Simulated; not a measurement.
ZrO2 in the fluorite structure, relaxed with r2SCAN in a PAW code: space group Fm-3m (No. 225), cubic; a = 5.089 Å in the conventional setting, 10.99 Å³ an atom. Zr has 8 O at 2.20 Å; O has 4 Zr at 2.20 Å. It was then strained (isotropic on every length). Unstrained, HSE06 gives 4.980 eV (X → Γ, 6×6×6 mesh), and the band edges keep their places in every row. Stress is positive in compression. (Simulation; spin polarisation is off.)

```tsv
strain (%)	ln(V/V₀)	ΔE_g, HSE06 (eV)	Δpressure, r2SCAN (GPa)
-4.0	-0.1225	+0.381	+40.54
-3.0	-0.0914	+0.289	+28.38
-1.39	-0.0420	+0.136	+11.77
-0.5	-0.0150	+0.049	+3.99
+2.0	+0.0594	-0.199	-13.49
+3.0	+0.0887	-0.300	-18.94
```

**Fit ΔE_g = a x + b x² to these rows by least squares, with x = ln(V/V₀).** The normal equations take Σx² = 3.675e-02, Σx³ = -1.772e-03, Σx⁴ = 3.725e-04, ΣxΔE = -1.180e-01 and Σx²ΔE = 5.320e-03, and give a = -3.27 eV, b = -1.3 eV; the largest residual is 0.001 eV. a is the volume deformation potential of this gap.

**Fit the change of pressure in the same way.** Δpressure = -261.5 x + (556) x² GPa. So B₀ = 261.5 GPa and B′ ≈ 2 × 556/261.5 = 4.3; two terms over so wide a range bias B₀ by a few per cent and B′ by more; the gap's pressure coefficient at zero is −a/B₀ = +13 meV/GPa, with HSE06's a and r2SCAN's B₀.

**Predict the withheld row at -1.0 % (x = -0.0302).** ΔE_g ≈ -3.27 × (-0.0302) + (-1.3) × (-0.0302)² = +0.098 eV, and Δpressure ≈ +8.40 GPa. The runs give +0.098 eV and +8.25 GPa, off by 0.000 eV and -0.15 GPa.

The meshes of the hybrids are coarse, so their gaps aren't converged to the digits shown.

Wall-clock times with 3 atoms in the input: r2SCAN single point (8 runs), 0.46 to 4.9 s each on 2 to 4 threads; HSE06 single point (8 runs), 9.8 s to 2.2 min each on 2 to 4 threads, plus one NVIDIA H100 GPU for 5 of the runs. They ran on 2 to 4 threads of AMD EPYC 7R13 (Zen 3) or AMD EPYC 9R45 (Zen 5), where recorded, plus one NVIDIA H100 GPU for 5 of the runs. This isn't a like-for-like benchmark. Some hosts were shared, so the times are rough. The program was a development build.
